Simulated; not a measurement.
**PbS: reading a single point**

```
CELL_PARAMETERS angstrom
4.16278 0.00000 0.00000
1.82259 -3.53383 0.00000
0.00000 0.00000 31.83411
ATOMIC_POSITIONS crystal
Pb 0.25355 0.25427 0.32507
Pb 0.60143 0.58922 0.42365
Pb 0.98992 0.88316 0.53027
Pb 0.31450 0.27721 0.62976
Pb 0.66897 0.57207 0.73299
S 0.58504 0.61562 0.26701
S 0.94002 0.89148 0.37135
S 0.28433 0.25967 0.47645
S 0.59642 0.55805 0.57519
S 0.94367 0.92877 0.68261
```

The numbers come from plane-wave PAW DFT: BLYP, dipole correction along c, no spin polarisation, 420 eV, 5×5×1 (shifted by 0.5, 0.5, 0 steps) k points, fermi-dirac occupations (width 0.1 eV). Nothing was relaxed.

Formation energy: -0.17 eV an atom against the elements' usual phases (free molecules for gases, crystals otherwise, with no correction for O₂ or N₂), so it is bound against them; other compounds may still compete. Relaxing would lower it.
Contacts: Pb–S at 2.62 Å: least valence density 0.41 e/Å³ and ELF 0.33 there. Both are smooth PAW fields, read partly inside the augmentation spheres.
At the Fermi level: It is a metal, with about 7.2 states/eV a cell as the mean within 0.25 eV of the Fermi level, mostly S p (53 %) and Pb p (34 %).
Charges: Bader charges in e: Pb +0.50 to +0.98, S -0.96 to -0.55. In the mean Pb gives up most and S takes most.
Forces: The largest is on Pb1: 3.44 eV/Å, components (0.29, 0.23, -3.42). It makes 127° with the line to a nearest neighbour, S7 at 2.69 Å.

Origin: a slab in vacuum, so it need not be a known compound. Caveats: the exchange-correlation potential is rough where the density is thin; many states at the Fermi level without spin polarisation, so a magnetic state may lie lower; the k mesh is coarse if the cell is a metal; atoms or cell far from equilibrium; forces of this functional can be a tenth off on these datasets; stress is the mean over slab and vacuum.

The run behind this (10 atoms in its input) needed 1.9 min on 2 threads (processor not recorded). The program was a development build.
